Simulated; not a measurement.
All numbers below come from an electronic-structure code, DFT PBE, scalar-relativistic, plane waves, PAW. Settings: cutoff 420 eV, Γ-centred meshes spaced at most about 0.3 Å⁻¹, and about 0.25 Å⁻¹ or finer for metals (2π included), Gaussian smearing. No spin polarisation.

All energies are static (0 K, no zero-point motion).

Two forms of Ga₂BSb₃ were relaxed alike.

1.

```xyz
6
Lattice="5.1319 0.0000 0.0000 -2.5659 4.4443 0.0000 0.0000 0.0000 5.9515" Properties=species:S:1:pos:R:3 pbc="T T T"
Ga    2.5659    1.4814    1.3789
Ga    2.5659    1.4814    4.5725
B     0.0000    0.0000    0.0000
Sb    0.0000    0.0000    2.9757
Sb    0.0000    2.9629    0.0000
Sb    0.0000    2.9629    2.9757
```

2.

```xyz
6
Lattice="5.2023 0.0000 0.0000 -2.6012 4.5054 0.0000 0.0000 0.0000 5.5104" Properties=species:S:1:pos:R:3 pbc="T T T"
Ga    0.0000    3.0036    0.0000
Ga    2.6012    1.5018    0.0000
B     0.0000    0.0000    2.7552
Sb    0.0000    3.0036    2.7552
Sb    2.6012    1.5018    2.7552
Sb    0.0000    0.0000    0.0000
```

Question: Which form is favoured at zero pressure, and by what margin per atom?

Answer: Cell 2 is lower, by 125 meV/atom. Cell 1 has space group P-6m2 (No. 187), 22.6 Å³/atom and no gap on its mesh; cell 2 has space group P6/mmm (No. 191), 21.5 Å³/atom and no gap. The shortest distance is 2.76 Å (Ga–Ga) in cell 1 and 2.76 Å (B–Sb and Ga–Sb) in cell 2. Cell 1 holds Sb–Sb bonds in all directions (shortest 2.96 Å); cell 2 holds Sb–Sb nets (shortest 3.00 Å). The denser one is the lower, and pressure would at first widen the difference. Even the lower one lies +0.56 eV/atom against the reference forms of the elements (uncorrected), so neither is stable at this level. In cell 1, around Ga lie 1 Ga at 2.76 Å, 1 Ga at 3.19 Å, 3 B at 3.27 Å and 9 Sb at 3.27–3.37 Å; B has 5 Sb at 2.96–2.98 Å and 6 Ga at 3.27 Å; Sb on its first site is surrounded by 3 Sb at 2.96 Å, 2 B at 2.98 Å and 6 Ga at 3.37 Å; 2 more sites not described. In cell 2, Ga is surrounded by 2 Sb at 2.76 Å, 3 Ga at 3.00 Å and 3 Sb at 3.00 Å; B is surrounded by 2 Sb at 2.76 Å and 6 Sb at 3.00 Å; Sb on a site of symmetry -6m2 is surrounded by 2 Ga at 2.76 Å, 3 Sb at 3.00 Å and 3 B at 3.00 Å; 1 more site not described. Both come from invented guesses. The lowest form computed isn't among them: it has Ga and B ordered on zinc blende sites, space group I-4m2 (No. 119), 25.7 Å³/atom and lies 0.41 eV/atom below the best shown.

Spin–orbit coupling, which can matter for Sb, is left out. Cells relaxed within their symmetry can be saddle points. Some types were kept out of the candidates beforehand, so the set may lack a known form.
